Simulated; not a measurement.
All numbers below come from DFT PBE, scalar-relativistic, plane waves, PAW. All cells share a 420 eV cutoff and Γ-centred k meshes spaced at most about 0.3 Å⁻¹ (about 0.25 or finer for metals, 2π included). No spin polarisation.

Temperature and zero-point effects are left out.

Two relaxed structures of Ru₂Pt:

A.

```
Ru Pt
1.0
    -1.36366    1.91199    4.13820
     1.36366   -1.91199    4.13820
     1.36366    1.91199   -4.13820
Ru Pt
2 1
Direct
  0.67582 0.67582 0.00000
  0.32418 0.32418 0.00000
  0.00000 0.00000 0.00000
```

B.

```
Ru Pt
1.0
     2.75107    0.00000    0.00000
    -1.37553    2.38249    0.00000
     0.00000    0.00000   13.22017
Ru Pt
4 2
Direct
  0.33333 0.66667 0.92322
  0.66667 0.33333 0.42322
  0.33333 0.66667 0.57678
  0.66667 0.33333 0.07678
  0.66667 0.33333 0.75000
  0.33333 0.66667 0.25000
```

Question: Which is lower in energy, and by how much?

Answer: A is lower, by 12 meV/atom. A has Ru and Pt ordered on fcc sites, space group Immm (No. 71), 14.4 Å³/atom and no gap on its mesh; B has Ru and Pt ordered on hcp sites, space group P6_3/mmc (No. 194), 14.4 Å³/atom and no gap. In A, Ru has 6 Ru at 2.65–2.73 Å, 5 Pt at 2.68–2.76 Å and 1 Ru at 2.91 Å; around Pt lie 10 Ru at 2.68–2.76 Å and 2 Pt at 2.73 Å. In B, Ru has 3 Ru at 2.58 Å, 6 Ru at 2.75 Å and 3 Pt at 2.79 Å; around Pt lie 6 Pt at 2.75 Å and 6 Ru at 2.79 Å. Both come from invented guesses. The lowest form computed isn't among them: it has Ru and Pt ordered on fcc sites, space group I4/mmm (No. 139), 14.4 Å³/atom and lies 24 meV/atom below the best shown.

The k mesh leaves some 4 meV/atom of noise in the energy of each metallic cell. These runs have no spin–orbit coupling, which can matter for Pt. Cells relaxed within their symmetry can be saddle points. Some structure types and database cells were kept out of the candidates from the start, so a known form may be missing.
